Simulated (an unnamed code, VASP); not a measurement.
# Al16H21Cl3O33 (hydroxylated alpha-Al2O3(0001) with 3 of its OH changed to Cl): VASP beside the unnamed code, part 2 of 3

One calculation is typed for both programs; each brings its own data sets. How far apart do they land? The cell is taken from a series of runs on this material, whose earlier steps may have relaxed, scaled, displaced or heated it; both programs get it as it stands.

VASP 6.6.1 and the unnamed code.

So far: Starting point; VASP: single point, RPBE with D3(BJ), pair 1; the unnamed code: single point, RPBE with D3(BJ), pair 1; Side by side.

## (5) VASP: single point, RPBE with D3(BJ), pair 2

Level of this step: RPBE with D3(BJ); plane waves and PAW (Al, O, Cl, H) (VASP).

With cell and atoms fixed, the geometry can't cause a difference; cores, projectors, grids and the points listed under the comparison can. This pair takes another composition, Al4H5ClO8, with 72 atoms.

The input, INCAR:

```
SYSTEM = Al4H5ClO8
PREC = Accurate
ENCUT = 520
EDIFF = 1E-06
NELM = 120
ISMEAR = -1
SIGMA = 0.025
LREAL = Auto
ALGO = Normal
GGA = RP
IVDW = 12
NBANDS = 200
LORBIT = 11
LWAVE = .FALSE.
LCHARG = .FALSE.
ISIF = 2
LASPH = .TRUE.
GGA_COMPAT = .FALSE.
EFERMI = MIDGAP
NCORE = 2
```

The input, POSCAR:

```
Al4H5ClO8
1.0
    9.5800000000      0.0000000000      0.0000000000
   -4.7900000000      8.2965200000      0.0000000000
    0.0000000000      0.0000000000     22.3000000000
Al O Cl H
16 32 4 20
Direct
    0.0046600000      0.9996700000      0.1450600000
    0.3309900000      0.1709600000      0.2253500000
    0.1724300000      0.3344700000      0.1296000000
    0.1749600000      0.3399700000      0.2443900000
    0.0072000000      0.5040200000      0.1434100000
    0.3308900000      0.6716300000      0.2268600000
    0.1806800000      0.8417700000      0.1301000000
    0.1734100000      0.8402800000      0.2439700000
    0.5093000000      0.0047800000      0.1435100000
    0.8476600000      0.1732900000      0.2290300000
    0.6721900000      0.3389200000      0.1289500000
    0.6743000000      0.3231100000      0.2451900000
    0.5026900000      0.5041700000      0.1444600000
    0.8461200000      0.6654300000      0.2234900000
    0.6754600000      0.8400300000      0.1284000000
    0.6757700000      0.8414900000      0.2457800000
    0.1602700000      0.9971300000      0.0889700000
    0.0068400000      0.1599200000      0.0907500000
    0.3459300000      0.3509900000      0.0885200000
    0.3281800000      0.3157400000      0.2810300000
    0.1851100000      0.0145800000      0.2785300000
    0.0190600000      0.3381000000      0.1835400000
    0.1715600000      0.1811500000      0.1839100000
    0.3296600000      0.4958800000      0.1864400000
    0.1596300000      0.4936300000      0.0878200000
    0.0216800000      0.6704600000      0.0869200000
    0.3514200000      0.8535900000      0.0894800000
    0.3248300000      0.8179400000      0.2808100000
    0.1731500000      0.5101500000      0.2782700000
    0.0178900000      0.8369000000      0.1858600000
    0.1697500000      0.6819800000      0.1843700000
    0.3311300000      0.9970300000      0.1856100000
    0.6638400000      0.0001500000      0.0896100000
    0.5103600000      0.1652800000      0.0895900000
    0.8434000000      0.3540000000      0.0865200000
    0.0046600000      0.1864400000      0.2818700000
    0.8435000000      0.3271100000      0.2792900000
    0.6854700000      0.0168500000      0.2784800000
    0.5196200000      0.3346100000      0.1888400000
    0.6732500000      0.1818600000      0.1858700000
    0.8265500000      0.4923700000      0.1833100000
    0.6570700000      0.4980900000      0.0875200000
    0.5079300000      0.6672700000      0.0914000000
    0.8466500000      0.8477700000      0.0892100000
    0.9988600000      0.6752700000      0.2787300000
    0.5188100000      0.8324900000      0.1877700000
    0.6745400000      0.6803000000      0.1916500000
    0.8301300000      0.9879000000      0.1878600000
    0.5050900000      0.1561000000      0.3181700000
    0.4938400000      0.6743200000      0.3137300000
    0.8584100000      0.8612400000      0.3204000000
    0.6812400000      0.5095100000      0.3049300000
    0.1007200000      0.9521100000      0.0521400000
    0.0272200000      0.1362200000      0.0506200000
    0.3456300000      0.2483400000      0.0878900000
    0.4297300000      0.4111200000      0.2919400000
    0.2266000000      0.0463500000      0.3188000000
    0.1122600000      0.4521700000      0.0489000000
    0.0738300000      0.6651600000      0.0504100000
    0.3578200000      0.7547600000      0.0872000000
    0.4249800000      0.9170800000      0.2904800000
    0.2078700000      0.5383600000      0.3194000000
    0.7692300000      0.0985400000      0.0872600000
    0.5290700000      0.1315200000      0.0508900000
    0.8534500000      0.4100800000      0.0491900000
    0.0027800000      0.0863200000      0.2924200000
    0.9461100000      0.4282300000      0.2824700000
    0.7164100000      0.0409300000      0.3201400000
    0.5922200000      0.4557300000      0.0515200000
    0.5164100000      0.6479300000      0.0493900000
    0.8409700000      0.7428200000      0.0878000000
    0.9709300000      0.6957500000      0.3183200000
```

The input, KPOINTS:

```
Automatic mesh
0
Gamma
1 1 1
0 0 0
```

PAW data sets: Al, O, Cl and H (PBE family, release 64).

On the command line:

```console
$ mpirun -np 8 vasp_gam
```

Numbers of over 12 decimals in the logs are rounded to 6 here.

Output:

```text
[banner, memory and clock lines left out]
running    8 mpi-ranks, on    1 nodes
[...]
[... a notice as in an earlier step ...]

 LDA part: xc-table for (Slater+PW92), standard interpolation
 POSCAR, INCAR and KPOINTS ok, starting setup
[...]
entering main loop
       N       E                     dE             d eps       ncg     rms          rms(c)
DAV:   1     0.286741410337E+04    0.28674E+04   -0.14317E+05   424   0.125E+03
DAV:   2    -0.604121058234E+02   -0.29278E+04   -0.28064E+04   512   0.314E+02
DAV:   3    -0.456980813353E+03   -0.39657E+03   -0.39454E+03   496   0.122E+02
DAV:   4    -0.466993711962E+03   -0.10013E+02   -0.99795E+01   488   0.224E+01
[...]
DAV:  28    -0.417192155173E+03   -0.28600E-05   -0.10084E-07   296   0.107E-03    0.598E-04
DAV:  29    -0.417192156975E+03   -0.18018E-05   -0.24856E-07   280   0.139E-03    0.740E-04
DAV:  30    -0.417192157468E+03   -0.49310E-06   -0.39830E-08   320   0.721E-04
   1 F= -.45475892E+03 E0= -.45475892E+03  d E =0.000000E+00
```

From OUTCAR (step 5):

```text
 POSITION                                       TOTAL-FORCE (eV/Angst)
 -----------------------------------------------------------------------------------
     -4.74378      8.29378      3.23484        -0.080957      0.283948      0.092382
      2.35199      1.41837      5.02530         0.139602      0.018221     -0.328235
      0.04977      2.77494      2.89008        -0.235503     -0.014422      0.175940
      0.04766      2.82057      5.44990         0.006924      0.042607     -0.504717
     -2.34528      4.18161      3.19804         0.113213     -0.096459      0.076589
     -0.04718      5.57219      5.05898         0.103385      0.011619     -0.376282
     -2.30116      6.98376      2.90123         0.011222     -0.062022     -0.016916
     -2.36367      6.97140      5.44053        -0.012453      0.042869     -0.478875
      4.85620      0.03966      3.20027         0.052048      0.019147      0.477169
      7.29052      1.43770      5.10737         0.020489     -0.046686     -0.463873
      4.81615      2.81186      2.87559         0.074291     -0.325078      0.604802
      4.91210      2.68069      5.46774        -0.131487      0.035499     -0.380312
      2.40080      4.18286      3.22146         0.038230     -0.062020      0.682732
      4.91842      5.52075      4.98383        -0.108310      0.031212     -0.201366
[...]
-----------------------------------------------------------------------------------
    total drift:                               -0.004964      0.003136     -0.011952

  FREE ENERGIE OF THE ION-ELECTRON SYSTEM (eV)
  ---------------------------------------------------
  free  energy   TOTEN  =      -454.7589242886 eV

  energy  without entropy=     -454.7589242886  energy(sigma->0) =     -454.75892429
```

## (6) the unnamed code: single point, RPBE with D3(BJ), pair 2

The same cell, functional, mesh and smearing now go to the unnamed code, which takes its cutoff from its data sets.

The cell is taken from a series of runs on this material, whose earlier steps may have relaxed, scaled, displaced or heated it; both programs get it as it stands.

The input, input.yaml:

```yaml
crystal:
  lattice:
    - [9.58, 0.0, 0.0]
    - [-4.79, 8.29652, 0.0]
    - [0.0, 0.0, 22.3]
  atoms:
    - { symbol: Al, position: [0.00466, 0.99967, 0.14506] }
    - { symbol: Al, position: [0.33099, 0.17096, 0.22535] }
    - { symbol: Al, position: [0.17243, 0.33447, 0.1296] }
    - { symbol: Al, position: [0.17496, 0.33997, 0.24439] }
    - { symbol: O, position: [0.16027, 0.99713, 0.08897] }
    - { symbol: O, position: [0.00684, 0.15992, 0.09075] }
    - { symbol: O, position: [0.34593, 0.35099, 0.08852] }
    - { symbol: Cl, position: [0.50509, 0.1561, 0.31817] }
    - { symbol: O, position: [0.32818, 0.31574, 0.28103] }
    - { symbol: O, position: [0.18511, 0.01458, 0.27853] }
    - { symbol: O, position: [0.01906, 0.3381, 0.18354] }
    - { symbol: O, position: [0.17156, 0.18115, 0.18391] }
    - { symbol: O, position: [0.32966, 0.49588, 0.18644] }
    - { symbol: Al, position: [0.0072, 0.50402, 0.14341] }
    - { symbol: Al, position: [0.33089, 0.67163, 0.22686] }
    - { symbol: Al, position: [0.18068, 0.84177, 0.1301] }
    - { symbol: Al, position: [0.17341, 0.84028, 0.24397] }
    - { symbol: O, position: [0.15963, 0.49363, 0.08782] }
    - { symbol: O, position: [0.02168, 0.67046, 0.08692] }
    - { symbol: O, position: [0.35142, 0.85359, 0.08948] }
    - { symbol: Cl, position: [0.49384, 0.67432, 0.31373] }
    - { symbol: O, position: [0.32483, 0.81794, 0.28081] }
    - { symbol: O, position: [0.17315, 0.51015, 0.27827] }
    - { symbol: O, position: [0.01789, 0.8369, 0.18586] }
    - { symbol: O, position: [0.16975, 0.68198, 0.18437] }
    - { symbol: O, position: [0.33113, 0.99703, 0.18561] }
    - { symbol: Al, position: [0.5093, 0.00478, 0.14351] }
    - { symbol: Al, position: [0.84766, 0.17329, 0.22903] }
    - { symbol: Al, position: [0.67219, 0.33892, 0.12895] }
    - { symbol: Al, position: [0.6743, 0.32311, 0.24519] }
    - { symbol: O, position: [0.66384, 0.00015, 0.08961] }
    - { symbol: O, position: [0.51036, 0.16528, 0.08959] }
    - { symbol: O, position: [0.8434, 0.354, 0.08652] }
    - { symbol: O, position: [0.00466, 0.18644, 0.28187] }
    - { symbol: O, position: [0.8435, 0.32711, 0.27929] }
    - { symbol: O, position: [0.68547, 0.01685, 0.27848] }
    - { symbol: O, position: [0.51962, 0.33461, 0.18884] }
    - { symbol: O, position: [0.67325, 0.18186, 0.18587] }
    - { symbol: O, position: [0.82655, 0.49237, 0.18331] }
    - { symbol: Al, position: [0.50269, 0.50417, 0.14446] }
    - { symbol: Al, position: [0.84612, 0.66543, 0.22349] }
    - { symbol: Al, position: [0.67546, 0.84003, 0.1284] }
    - { symbol: Al, position: [0.67577, 0.84149, 0.24578] }
    - { symbol: O, position: [0.65707, 0.49809, 0.08752] }
    - { symbol: O, position: [0.50793, 0.66727, 0.0914] }
    - { symbol: O, position: [0.84665, 0.84777, 0.08921] }
    - { symbol: O, position: [0.99886, 0.67527, 0.27873] }
    - { symbol: Cl, position: [0.85841, 0.86124, 0.3204] }
    - { symbol: Cl, position: [0.68124, 0.50951, 0.30493] }
    - { symbol: O, position: [0.51881, 0.83249, 0.18777] }
    - { symbol: O, position: [0.67454, 0.6803, 0.19165] }
    - { symbol: O, position: [0.83013, 0.9879, 0.18786] }
    - { symbol: H, position: [0.10072, 0.95211, 0.05214] }
    - { symbol: H, position: [0.02722, 0.13622, 0.05062] }
    - { symbol: H, position: [0.34563, 0.24834, 0.08789] }
    - { symbol: H, position: [0.42973, 0.41112, 0.29194] }
    - { symbol: H, position: [0.2266, 0.04635, 0.3188] }
    - { symbol: H, position: [0.11226, 0.45217, 0.0489] }
    - { symbol: H, position: [0.07383, 0.66516, 0.05041] }
    - { symbol: H, position: [0.35782, 0.75476, 0.0872] }
    - { symbol: H, position: [0.42498, 0.91708, 0.29048] }
    - { symbol: H, position: [0.20787, 0.53836, 0.3194] }
    - { symbol: H, position: [0.76923, 0.09854, 0.08726] }
    - { symbol: H, position: [0.52907, 0.13152, 0.05089] }
    - { symbol: H, position: [0.85345, 0.41008, 0.04919] }
    - { symbol: H, position: [0.00278, 0.08632, 0.29242] }
    - { symbol: H, position: [0.94611, 0.42823, 0.28247] }
    - { symbol: H, position: [0.71641, 0.04093, 0.32014] }
    - { symbol: H, position: [0.59222, 0.45573, 0.05152] }
    - { symbol: H, position: [0.51641, 0.64793, 0.04939] }
    - { symbol: H, position: [0.84097, 0.74282, 0.0878] }
    - { symbol: H, position: [0.97093, 0.69575, 0.31832] }
kpoints:
  mp_grid: { grid: [1, 1, 1] }
hamiltonian:
  xc: rpbe
  dispersion: d3bj
scf:
  occupations: { method: fermi_dirac, width: 0.025 }
output:
  forces: true
```

On the command line:

```console
$ dft run input.yaml --threads 4 --pin off --max-ram 8192MiB --backend cpu --events-out ev --progress --plain --runs-dir out
```

Output:

```text
[...]
Crystal: 72 atoms, lattice volume = 1772.419 Å³
Basis set: ecut = 420 eV, 34605 PW (Γ), exchange–correlation on 144×144×300 points (8 copies of the dense FFT grid, shifted against one another)
Bands: 216, of which v1, the nominal top of the filled ones, is band 144 counted from 1 (143 counted from 0)
Symmetry: 1 space group operations
[...]
k-points: 1
[...]
atom   5  O      0.06957240     0.08802560    -0.12275863
  atom   6  O     -0.14310985    -0.05279200    -0.31255758
  atom   7  O      0.29261399    -0.09869291     0.04280479
  atom   8  Cl    -0.09066646     0.06740392    -0.35350671
[...]
atom  69  H      0.00233665     0.01674609     0.26934022
  atom  70  H      0.10561176     0.03531565     0.24380299
  atom  71  H     -0.07990614     0.22353759     0.01292620
  atom  72  H      0.02126046    -0.01298745    -0.15939252
  max |Σ_I F_I| component: 9.39e-5 eV/Å
[key lines of the parts left out:]
SCF converged after 8 iterations
Free energy (F): -31609.945864 eV
Fermi energy:    0.066724 eV
```

It took 7.6 s on 4 threads of Arm Neoverse V2, shared host; peak memory 1.6 GiB.

## (7) Comparison

Both answers:

```tsv
quantity	unnamed code	VASP	difference
gap on the k mesh (eV)	3.462	3.458	+0.004
```

Forces on 10 of the 72 atoms, those with the largest forces and the largest differences (eV/Å; atoms numbered as in POSCAR):

```tsv
atom	unnamed code x, y, z	VASP x, y, z
Al4	0.029, 0.042, -0.520	0.007, 0.043, -0.505
Al8	0.000, 0.065, -0.480	-0.012, 0.043, -0.479
Al9	0.058, 0.019, 0.485	0.052, 0.019, 0.477
Al10	0.035, -0.052, -0.476	0.020, -0.047, -0.464
Al11	0.071, -0.322, 0.591	0.074, -0.325, 0.605
Al13	0.061, -0.083, 0.678	0.038, -0.062, 0.683
Al15	0.070, 0.199, 0.743	0.044, 0.202, 0.721
O43	0.077, -0.061, 0.191	0.110, -0.034, 0.304
H58	0.008, -0.024, 0.251	-0.015, -0.050, 0.141
H59	-0.061, 0.004, 0.226	-0.011, -0.004, 0.120
```

The forces differ by 44 meV/Å r.m.s., which is 29.0 % of the r.m.s. force of 0.153 eV/Å (both taken over all components). A gap on the mesh is an upper bound, since the band edges may lie between its points. Where the cell holds vacuum, a pressure given here is an average over it and none of the material.

## (8) VASP: single point, RPBE with D3(BJ), pair 3

A single point takes one fixed geometry, so differences don't come from the geometry; what else differs is listed under the comparison. This pair takes another composition, Al8H9Cl3O15, with 70 atoms.

Changes to INCAR since step 5:

```diff
@@ -1,2 +1,2 @@
-SYSTEM = Al4H5ClO8
+SYSTEM = Al8H9Cl3O15
 PREC = Accurate
```

The input, POSCAR:

```
Al8H9Cl3O15
1.0
    9.5800000000      0.0000000000      0.0000000000
   -4.7900000000      8.2965200000      0.0000000000
    0.0000000000      0.0000000000     22.3000000000
Al O Cl H
16 30 6 18
Direct
    0.0046600000      0.9996700000      0.1450600000
    0.3373200000      0.1751600000      0.2264900000
    0.1724300000      0.3344700000      0.1296000000
    0.1680200000      0.3345500000      0.2463300000
    0.0072000000      0.5040200000      0.1434100000
    0.3414300000      0.6789000000      0.2240900000
    0.1806800000      0.8417700000      0.1301000000
    0.1709700000      0.8339300000      0.2443400000
    0.5093000000      0.0047800000      0.1435100000
    0.8408100000      0.1690400000      0.2278200000
    0.6721900000      0.3389200000      0.1289500000
    0.6760500000      0.3273400000      0.2436800000
    0.5026900000      0.5041700000      0.1444600000
    0.8439700000      0.6630100000      0.2224800000
    0.6754600000      0.8400300000      0.1284000000
    0.6799000000      0.8411600000      0.2462000000
    0.1602700000      0.9971300000      0.0889700000
    0.0068400000      0.1599200000      0.0907500000
    0.3459300000      0.3509900000      0.0885200000
    0.3292000000      0.3188200000      0.2787400000
    0.0199500000      0.3390800000      0.1850400000
    0.1725100000      0.1791200000      0.1847600000
    0.3252600000      0.4959500000      0.1873000000
    0.1596300000      0.4936300000      0.0878200000
    0.0216800000      0.6704600000      0.0869200000
    0.3514200000      0.8535900000      0.0894800000
    0.3292500000      0.8183000000      0.2775600000
    0.0178500000      0.8364000000      0.1862300000
    0.1700500000      0.6789500000      0.1851600000
    0.3273800000      0.9964500000      0.1871800000
    0.6638400000      0.0001500000      0.0896100000
    0.5103600000      0.1652800000      0.0895900000
    0.8434000000      0.3540000000      0.0865200000
    0.9935800000      0.1737400000      0.2785000000
    0.8339400000      0.3174500000      0.2777600000
    0.6763300000      0.0113500000      0.2764600000
    0.5207500000      0.3372400000      0.1876100000
    0.6728300000      0.1825700000      0.1843100000
    0.8265200000      0.4918800000      0.1825500000
    0.6570700000      0.4980900000      0.0875200000
    0.5079300000      0.6672700000      0.0914000000
    0.8466500000      0.8477700000      0.0892100000
    0.9919200000      0.6719900000      0.2769500000
    0.5212900000      0.8350100000      0.1852300000
    0.6753000000      0.6800800000      0.1905700000
    0.8293800000      0.9858900000      0.1872800000
    0.5043100000      0.1587100000      0.3102200000
    0.1686600000      0.0062200000      0.3069000000
    0.4867900000      0.6638100000      0.3039100000
    0.1526700000      0.4965700000      0.3162200000
    0.8302000000      0.8546700000      0.3301100000
    0.6824800000      0.5104800000      0.3050300000
    0.1007200000      0.9521100000      0.0521400000
    0.0272200000      0.1362200000      0.0506200000
    0.3456300000      0.2483400000      0.0878900000
    0.4270700000      0.4141000000      0.2924100000
    0.1122600000      0.4521700000      0.0489000000
    0.0738300000      0.6651600000      0.0504100000
    0.3578200000      0.7547600000      0.0872000000
    0.4290100000      0.9173900000      0.2878500000
    0.7692300000      0.0985400000      0.0872600000
    0.5290700000      0.1315200000      0.0508900000
    0.8534500000      0.4100800000      0.0491900000
    0.9844900000      0.0774800000      0.2973400000
    0.9352600000      0.4050900000      0.2940800000
    0.7093100000      0.0385200000      0.3178700000
    0.5922200000      0.4557300000      0.0515200000
    0.5164100000      0.6479300000      0.0493900000
    0.8409700000      0.7428200000      0.0878000000
    0.9691700000      0.6848100000      0.3182500000
```

KPOINTS is that of step 5.

On the command line:

```console
$ mpirun -np 8 vasp_gam
```

Output:

```text
[banner, memory and clock lines left out]
running    8 mpi-ranks, on    1 nodes
[...]
[... a notice as in an earlier step ...]

 LDA part: xc-table for (Slater+PW92), standard interpolation
 POSCAR, INCAR and KPOINTS ok, starting setup
[...]
entering main loop
       N       E                     dE             d eps       ncg     rms          rms(c)
DAV:   1     0.279334368058E+04    0.27933E+04   -0.14366E+05   432   0.125E+03
DAV:   2    -0.551560499068E+02   -0.28485E+04   -0.27307E+04   512   0.311E+02
DAV:   3    -0.435576738371E+03   -0.38042E+03   -0.37831E+03   488   0.120E+02
DAV:   4    -0.445435719289E+03   -0.98590E+01   -0.98264E+01   496   0.219E+01
[...]
DAV:  29    -0.397994182972E+03   -0.22433E-05   -0.10189E-07   328   0.908E-04    0.241E-04
DAV:  30    -0.397994184442E+03   -0.14694E-05   -0.60148E-08   304   0.528E-04    0.283E-04
DAV:  31    -0.397994184994E+03   -0.55292E-06   -0.17156E-08   320   0.444E-04
   1 F= -.43685200E+03 E0= -.43685200E+03  d E =0.000000E+00
```

Hardware: 8 MPI ranks of AMD EPYC 7R43 (Zen 3), shared host.

From OUTCAR (step 8):

```text
 POSITION                                       TOTAL-FORCE (eV/Angst)
 -----------------------------------------------------------------------------------
     -4.74378      8.29378      3.23484         0.055900      0.286835      0.178482
      2.39251      1.45322      5.05073         0.093347     -0.094311     -0.241568
      0.04977      2.77494      2.89008        -0.209059     -0.121306      0.569216
      0.00714      2.77560      5.49316        -0.015891      0.129493     -0.393160
     -2.34528      4.18161      3.19804         0.164930     -0.278070      0.106850
      0.01897      5.63251      4.99721         0.037100     -0.105913     -0.260203
     -2.30116      6.98376      2.90123        -0.112741      0.004526      0.073231
     -2.35663      6.91872      5.44878        -0.031260      0.132812     -0.360911
      4.85620      0.03966      3.20027         0.116783      0.158627      0.338561
      7.24526      1.40244      5.08039         0.018203     -0.020393     -0.422343
      4.81615      2.81186      2.87559         0.025698     -0.358999      0.230662
      4.90860      2.71578      5.43406        -0.149411      0.037111     -0.351392
      2.40080      4.18286      3.22146         0.012761     -0.059410      0.686102
      4.90941      5.50068      4.96130        -0.107174      0.015041     -0.198713
[...]
-----------------------------------------------------------------------------------
    total drift:                                0.008401      0.002805      0.006550

  FREE ENERGIE OF THE ION-ELECTRON SYSTEM (eV)
  ---------------------------------------------------
  free  energy   TOTEN  =      -436.8520013682 eV

  energy  without entropy=     -436.8520013682  energy(sigma->0) =     -436.85200137
```

(Part 2 of 3 ends here.)

[Lines on the potential files, build, host, timing and source positions are cut from VASP's logs without a mark.]

[Logs are printed without paths, hosts, clocks, repeated set-up lines and the standing remarks that a program may print on its own settings, such as how far it seeks lower states.]

[Hosts, paths, dates, database ids (printed as entryN), source tags and the programs' standing remarks are cut or masked in the printed files.]

[VASP runs that did not converge can be left out without a line of their own.]
